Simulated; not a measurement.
The calculation used DFT PBE, scalar-relativistic, plane waves, PAW. Settings: cutoff 420 eV, Γ-centred meshes spaced at most about 0.3 Å⁻¹, and about 0.25 Å⁻¹ or finer for metals (2π included), Gaussian smearing. No spin polarisation.

These are static total energies at zero pressure.

Two forms of LiTa4O were relaxed alike.

A.

```cif
data_structure
_symmetry_space_group_name_H-M 'P4/mmm'
_symmetry_Int_Tables_number 123
_cell_length_a 6.8329
_cell_length_b 6.8329
_cell_length_c 2.6901
_cell_angle_alpha 90.000
_cell_angle_beta 90.000
_cell_angle_gamma 90.000
_cell_volume 125.60
loop_
_atom_site_label
_atom_site_type_symbol
_atom_site_symmetry_multiplicity
_atom_site_Wyckoff_symbol
_atom_site_fract_x
_atom_site_fract_y
_atom_site_fract_z
_atom_site_occupancy
Li1 Li 1 d 0.50000 0.50000 0.50000 1
Ta1 Ta 4 m 0.70113 0.00000 0.50000 1
O1 O 1 b 0.00000 0.00000 0.50000 1
```

B.

```cif
data_structure
_symmetry_space_group_name_H-M 'Cmmm'
_symmetry_Int_Tables_number 65
_cell_length_a 7.4794
_cell_length_b 8.1328
_cell_length_c 3.0537
_cell_angle_alpha 90.000
_cell_angle_beta 90.000
_cell_angle_gamma 90.000
_cell_volume 185.75
loop_
_atom_site_label
_atom_site_type_symbol
_atom_site_symmetry_multiplicity
_atom_site_Wyckoff_symbol
_atom_site_fract_x
_atom_site_fract_y
_atom_site_fract_z
_atom_site_occupancy
Li1 Li 2 c 0.50000 0.00000 0.50000 1
Ta1 Ta 4 i 0.50000 0.77094 0.00000 1
Ta2 Ta 4 h 0.80115 0.00000 0.50000 1
O1 O 2 a 0.00000 0.00000 0.00000 1
```

Question: Which is lower in energy, and by how much?

Answer: B is lower, by 0.30 eV/atom. A has space group P4/mmm (No. 123), 20.9 Å³/atom and no gap on its mesh; B has space group Cmmm (No. 65), 15.5 Å³/atom and no gap. Counting Li or Ta atoms around O (for each partner element, those within 1.25 times its shortest distance or 1.15 times the sum of covalent radii, where it is the nearest in units of that sum or under 1.3), A has O 4 and B has O 6. The denser one is the lower, and pressure would at first widen the difference. Even the lower one lies +0.21 eV/atom against the reference forms of the elements (uncorrected), so neither is stable at this level. Both come from invented guesses. The lowest form computed isn't among them: it has space group P-6m2 (No. 187), 16.1 Å³/atom and lies 0.55 eV/atom below the best shown.

Spin–orbit coupling, which can matter for Ta, is left out. A magnetic state wasn't ruled out in cells without spin, among them P4/mmm, Cmmm. Cells relaxed within their symmetry can be saddle points. Some structure types and database cells were kept out of the candidates from the start, so a known form may be missing.
